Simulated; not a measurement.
Runs of the program on RuN. The structure is cubic, space group F-43m (No. 216). Conventional cell: a = 4.895 Å, b = 4.895 Å, c = 4.895 Å, α = 90.00°, β = 90.00°, γ = 90.00°. Around Ru (site symmetry -43m) lie 4 N at 2.12 Å. N (site symmetry -43m) has 4 Ru at 2.12 Å as nearest neighbours. The cell comes from a database or a generator and needn't be the stable form of this composition.

| level | spin | U | cutoff (eV) | gap on the mesh (eV) | pressure (GPa) | moment (μB) |
| --- | --- | --- | --- | --- | --- | --- |
| r2SCAN+U | collinear, random start | Ru d U = 2 eV | 500 | none | -37.6 | 0.04 |
| LDA+U | non-collinear, random start | Ru d U = 5 eV | 420 | none | -42.7 | 0.00 |
| LDA+U | off | Ru d U = 7 eV | 420 | none | -41.4 | - |
| r2SCAN+U | collinear, ferromagnetic start | Ru d U = 2 eV | 500 | none | -37.6 | 0.04 |
| LDA+U | collinear, ferromagnetic start | Ru d U = 7 eV | 420 | none | -20.9 | (a) |

Alike in all rows: task single point; potentials or basis built-in PAW; cell as given; k mesh 7 × 7 × 7; smearing gaussian 0.05 eV.

Problem. Estimate the missing entries.

Solution. (a) 1.00.

Caveats: the PAW data sets come from PBE, with cores solved anew for the run's functional, which leaves a small shift of forces and pressure; the magnetic or orbital state may not be the lowest (some runs); the pressure on the cell as given is tens of GPa (some runs); the starting moments weren't kept (some runs); U without spin polarisation on a metal has little footing (some runs).

A k mesh can miss the band edges, and the runs leave out spin-orbit coupling on Ru.

A gap of «none» marks a metal or a gap under the smearing width.

Wall-clock times with 2 atoms in the input: LDA+U single point (3 runs), 1.1 to 70 s each; r2SCAN+U single point (2 runs), 6.2 to 20 s each. They ran on 2 threads of Intel Xeon Platinum 8375C (Ice Lake). Launch command: `dft run input.yaml --threads 2 --pin off --max-ram 5632MiB --backend cpu --events-out ev --progress --plain --runs-dir out`. Each time covers all that its run computed. The hosts were shared, and the program was a development build.
